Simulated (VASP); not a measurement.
# NiO: relaxation of the cell

NiO, Fm-3m (no. 225), 2 atoms in the cell. TH-FL; PAW potentials Ni, O (PBE set).

## Input

INCAR:
```
  ALGO = Normal
  EDIFF = 1E-7
  EDIFFG = -0.01
  ENCUT = 600
  GGA = LIBXC
  GGA_COMPAT = F
  IBRION = 2
  ISIF = 3
  ISMEAR = 0
  ISPIN = 2
  LASPH = T
  LCHARG = F
  LIBXC1 = GGA_XC_TH_FL
  LMAXMIX = 4
  LORBIT = 11
  LREAL = F
  LWAVE = F
  MAGMOM = 1 0
  NELM = 100
  NSW = 40
  PREC = Accurate
  SIGMA = 0.02
```

KPOINTS:
```
k-points
0
Gamma
  9 9 9
```

POSCAR:
```
NiO
1.0
    0.0000000000      2.0859016414      2.0859016414
    2.0859016414      0.0000000000      2.0859016414
    2.0859016414      2.0859016414      0.0000000000
Ni O
1 1
Direct
    0.0000000000      0.0000000000      0.0000000000
    0.5000000000      0.5000000000      0.5000000000
```

Commands:
```
cat potpaw_PBE.64/Ni/POTCAR potpaw_PBE.64/O/POTCAR > POTCAR
mpirun -np 1 vasp_std > vasp.out
```

## Result

- Volume (A^3): 16.748
- Pressure left (GPa): 0.00
- Ionic steps: 4
- SCF steps in all: 45

Ionic steps:

| Step | Energy (eV) | Volume (A^3/atom) | Pressure (GPa) | SCF steps |
|---|---|---|---|---|
| 1 | -14.14831 | 9.0757 | -13.36 | 16 |
| 2 | -14.18147 | 8.1178 | 8.13 | 11 |
| 3 | -14.19246 | 8.4714 | -2.91 | 10 |
| 4 | -14.19427 | 8.3741 | 0.00 | 8 |

VASP 6.6.1 took 48 s on 1 core (Intel Xeon Platinum 8488C (Sapphire Rapids)), a shared host.
